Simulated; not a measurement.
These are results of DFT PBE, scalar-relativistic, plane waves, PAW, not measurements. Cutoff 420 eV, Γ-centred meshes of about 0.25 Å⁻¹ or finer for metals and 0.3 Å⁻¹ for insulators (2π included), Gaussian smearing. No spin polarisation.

A search over trial structures of TiMo4 gave this relaxed cell.

```
Ti Mo
1.0
     2.22896    1.28689    4.57867
    -2.22896    1.28689    4.57867
     0.00000   -2.57378    4.57867
Ti Mo
1 4
Direct
  0.00000 0.00000 0.00000
  0.20381 0.20381 0.20381
  0.59830 0.59830 0.59830
  0.79619 0.79619 0.79619
  0.40170 0.40170 0.40170
```

Problem. Does it survive phonon and random-displacement tests?

Solution. As far as tested, yes. The phonons at Γ show no imaginary mode. (Phonon run: 12×12×12 k mesh, Gaussian smearing of 0.10 eV.) After random moves of the atoms it relaxes back. Other q points weren't tested. The optical modes at Γ run from 197 to 275 cm⁻¹. Around Ti lie 8 Mo at 2.74–2.80 Å and 6 Mo at 3.13 Å; Mo on its first site is surrounded by 7 Mo at 2.71–2.77 Å, 1 Ti at 2.80 Å, 3 Ti at 3.13 Å and 3 Mo at 3.18 Å; around Mo on its second site lie 5 Mo at 2.70–2.72 Å, 3 Ti at 2.74 Å and 6 Mo at 3.18–3.19 Å.

Phonons of metals hang on the k mesh and the smearing.

Wall time of the runs, where recorded: PBE cell relaxation (5 atoms), 3.5 min on one thread; PBE phonon run, 7.5 min on 3 threads. They ran on Arm Neoverse V2. Each time covers all that its run computed. The hosts were shared, and the program was a development build.
